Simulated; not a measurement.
This log comes from an electronic-structure code, run on ZnGeAs₂, ordered on the wurtzite lattice (Pmn2_1) with 8 atoms a cell. The cell was relaxed beforehand with r2SCAN+rVV10.

Structure:
```
CELL_PARAMETERS angstrom
3.99042 0.00000 0.00000
0.00000 6.88738 0.00000
0.00000 0.00000 6.54635
ATOMIC_POSITIONS crystal
Zn 0.00000 0.06653 0.98758
Ge 0.50000 0.59153 0.01262
Zn 0.50000 0.93347 0.48758
Ge 0.00000 0.40847 0.51262
As 0.00000 0.08074 0.62145
As 0.50000 0.59630 0.62836
As 0.50000 0.91926 0.12145
As 0.00000 0.40370 0.12836
```

Abridged output:
```
scf.n_extra_bands = 6 over 56 filled bands (N_el = 112.0): the run solves 62 bands
Crystal: 8 atoms, lattice volume = 179.917 Å³
Basis set: ecut = 500 eV, 4585 PW (Γ)
Bands: 62, of which v1, the nominal top of the filled ones, is band 56 counted from 1 (55 counted from 0)
Symmetry: 4 space group operations
Space group: Pmn21 (ITA 31)
k-points: 45 of 128 (time reversal used)
preconditioner: auto → Kerker (q_TF=auto, 2.521 Å⁻¹)  [metal: Δε(μ)=0.008 eV  σ=0.030 eV  ℏωp=20.0 eV]
rVV10 density: all electrons in the spheres
SCF 1 converged in 10 iterations: F = -34706.894879 eV  dr2 = 6.54e-8
Free energy (F): -34706.894879 eV
Internal energy: -34706.893059 eV  (E = F + TS)
E sigma→0 (E₀):  -34706.893969 eV
Entropy (-TS):   -0.001820 eV (-0.228 meV/atom)
Fermi energy:    8.414364 eV
--- Per-component energies (eV) ---
  E_band       = -1375.627727
  E_kinetic    = 894.411784
  E_local      = -16157.891075
  E_nonlocal   = -610.646384
  E_hartree    = 7813.563892
  E_xc         = -673.695667
  E_vxc        = -578.881613
  E_paw        = -15153.101857
  E_vpaw       = -581.226624
  E_vtau       = 31.478798
  E_ewald      = -10811.167444
  E_core_change = -8.366400
  E_smearing   = -0.001820
--- Forces (eV/Å), atoms counted from 1 ---
  atom   1  Zn      0.00000    -0.02077      0.00590
  atom   2  Ge      0.00000      0.03739    -0.01578
  atom   3  Zn      0.00000      0.02077      0.00590
  atom   4  Ge      0.00000    -0.03739    -0.01578
  atom   5  As      0.00000      0.00906    -0.01073
  atom   6  As      0.00000      0.01954      0.02062
  atom   7  As      0.00000    -0.00906    -0.01073
  atom   8  As      0.00000    -0.01954      0.02062
--- Stress (GPa, compression-positive) ---
       -0.136774       0.000000       0.000000
        0.000000      -0.023223       0.000000
        0.000000       0.000000       0.104086
  P = ⅓ Tr σ = -0.0186 GPa (-0.186 kbar)
--- Band table (eV; the first three rows and the last of 45) ---
  k-point 0: bands = […, 6.0810, 6.7215, 7.3324, 7.8282, 7.9909, 8.1530, 8.4013, 8.6744, 10.5918, 10.7432, …]
  k-point 1: bands = […, 5.7791, 6.3050, 7.1667, 7.5052, 7.6855, 8.0451, 8.4601, 8.8388, 10.4785, 10.7512, …]
  k-point 2: bands = […, 6.0308, 6.0308, 7.2991, 7.2991, 7.9562, 7.9562, 8.3634, 8.3634, 10.1139, 10.1139, …]
  k-point 44: bands = […, 5.1905, 5.1905, 6.2015, 6.2015, 6.7138, 6.7138, 8.6543, 8.6543, 10.1209, 10.1209, …]
```

The file bands.tsv (bands near the Fermi energy, numbered from 0, rounded):
```tsv
# k_distance	band_51	band_52	band_53	band_54	band_55	band_56	band_57	band_58	band_59
# fermi_ev = 8.414364
# [0, 0, 0] at k_distance = 0.000000
# [0.5, 0, 0] at k_distance = 0.787285
# [0.5, 0.5, 0] at k_distance = 1.243423
# [0, 0.5, 0] at k_distance = 2.030707
# [0, 0, 0.5] at k_distance = 2.692799
# [0.5, 0, 0.5] at k_distance = 3.480084
# [0.5, 0.5, 0.5] at k_distance = 3.936221
# [0, 0.5, 0.5] at k_distance = 4.723506
# levels_relative_to = fermi_ev
0.000	-1.693	-1.082	-0.586	-0.424	-0.261	-0.013	0.260	2.177	2.329
0.787	-4.140	-2.956	-2.956	-2.149	-2.149	2.152	2.152	2.798	2.798
1.243	-3.389	-2.328	-2.328	-1.559	-1.559	0.764	0.764	2.131	2.131
2.031	-2.209	-2.169	-1.633	-0.792	0.017	0.525	0.835	2.567	2.746
2.693	-2.384	-1.115	-1.115	-0.458	-0.458	-0.051	-0.051	1.699	1.699
3.480	-3.996	-3.006	-3.006	-1.585	-1.585	0.977	0.977	3.609	3.609
3.936	-3.224	-2.213	-2.213	-1.701	-1.701	0.240	0.240	1.707	1.707
4.724	-3.065	-2.199	-2.199	-0.913	-0.913	0.635	0.635	2.262	2.262
```
In order the rows are Γ, X, S, Y, Z, U, R, T.

Question: Write the input file that gave this output.

Answer:
```yaml
crystal:
  # lattice and atoms as above
kpoints:
  mp_grid: { grid: [8, 4, 4] }
  band_path:
    path:
      - [0.0, 0.0, 0.0]
      - [0.5, 0.0, 0.0]
      - [0.5, 0.5, 0.0]
      - [0.0, 0.5, 0.0]
      - [0.0, 0.0, 0.5]
      - [0.5, 0.0, 0.5]
      - [0.5, 0.5, 0.5]
      - [0.0, 0.5, 0.5]
    npoints: 1
hamiltonian:
  xc: r2scan
  dispersion: rvv10
scf:
  occupations: { method: fermi_dirac, width: 0.03 }
  n_extra_bands: 6
output:
  forces: true
  stress: true
  eigenvalues: true
```
The term E_vtau belongs to a meta-GGA, which reads the kinetic-energy density. A single point prints forces and stress when the output block asks for them. The lines shown narrow the functional down without fixing it; this is the one that was run. This is the file that was run, less any keys that only write grids; thresholds and some counts can't be read off the log exactly.

r2SCAN+rVV10 gives no gap: the lowest nominally empty band dips 0.21 eV below the top of the last filled one (its bottom at Z, the top at Γ–Y (0.50 of the way from Γ)), so the cell is a metal or semimetal at this level.

Run as `dft run input.yaml --threads 4 --pin off --max-ram 4608MiB --backend cpu --events-out ev --progress --plain --runs-dir out`. It took 38 s on 4 threads of Arm Neoverse V2, with other jobs on the host; peak host memory 1.3 GiB.

The calculation is spin-unpolarised, and the structure need not be a phase that has been made.

The runs are scalar-relativistic, without spin-orbit coupling.

Where bands overlap, v1 and c1 are numbered by the electron count and aren't everywhere filled or empty.
